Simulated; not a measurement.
A sheet of LiSe under strain

A free-standing layer, 4 atoms in a cell of 3.313 × 3.313 Å at 90° (antiPbO type), 3.73 Å between its outer nuclei, built from a prototype, its stability not tested in these runs. The program: PBE+D3(BJ), PAW, 420 eV, 12×12×1 mesh. It is strained by x per cent equally along both axes, atoms relaxed; y is the tensile stress along x per length. The small cell can't ripple, as a free sheet would under compression.

```
x (%) y (N/m) vacuum level over E_F (eV)
 -4.0    -2.71                        5.56
 -2.0    -1.19                        5.78
  0.0    -0.01                        5.97
  2.0     0.90                        6.15
  4.0        ?                           ?
  7.0     2.32                        6.51
```

Problem. Fit y = c1 x + c2 x² to the other rows, give the stiffness, and predict the missing row.

Solution. Least squares on the rows shown. y = 0.5467 x − 0.03101 x². The stiffness C11 + C12 is 100 c1 = 55 N/m. With a term in x³ added, the coefficient of x becomes 0.5170, 5 % less, which shows how far this figure hangs on the form. At x = 4.0 the fit asked for gives 1.69 N/m. The run gave 1.60 N/m, so the fit is 0.09 N/m too high, 1.8 % of the span of the series, against an rms of 0.04 N/m on the fitted rows. With a term in x³ added, a fit to the same known rows predicts 1.58 N/m, so most of the miss is curvature that the known rows already hold.

In the withheld run the vacuum level lies 6.30 eV over E_F. Spin polarisation was left out, and a magnetic state may lie lower.

Wall time of the runs with 4 atoms in the input, where recorded: PBE+D3(BJ) cell relaxation, 35 s; PBE+D3(BJ) relaxation (5 runs), 42 to 68 s each. They ran on one thread (processor not recorded). Each time covers all that its run computed. The program was a development build.
